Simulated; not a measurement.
Equation of state of thallium, dhcp

All numbers below come from DFT, PBEsol, plane waves (420 eV) with PAW, scalar-relativistic. The PAW files were generated under PBE, with cores re-solved for the functional.

The cell is scaled uniformly from the relaxed one, with fractional coordinates and shape fixed. Energies are extrapolated to zero smearing, pressures are those at the given smearing. Magnetic state: spin not included.

```csv
V (Å³/atom),E − E₀ (meV/atom),P (GPa)
25.018,59.7,6.64
26.155,23.6,3.83
27.293,5.1,1.68
28.430,0.0,0.02
29.567,5.3,-1.26
30.704,18.6,-2.25
31.841,38.0,-3.00
```

Task: Fit a third-order Birch-Murnaghan equation.

Result: V₀ = 28.37 Å³/atom, B₀ = 37 GPa, B₀′ = 5.5.

Run times: 7 timed runs behind this (PBEsol equation of state; inputs of 4 atoms) took 3.4 to 6.8 s of wall time each (median 4.1 s), on 2 threads (processor not recorded). The program was a development build.
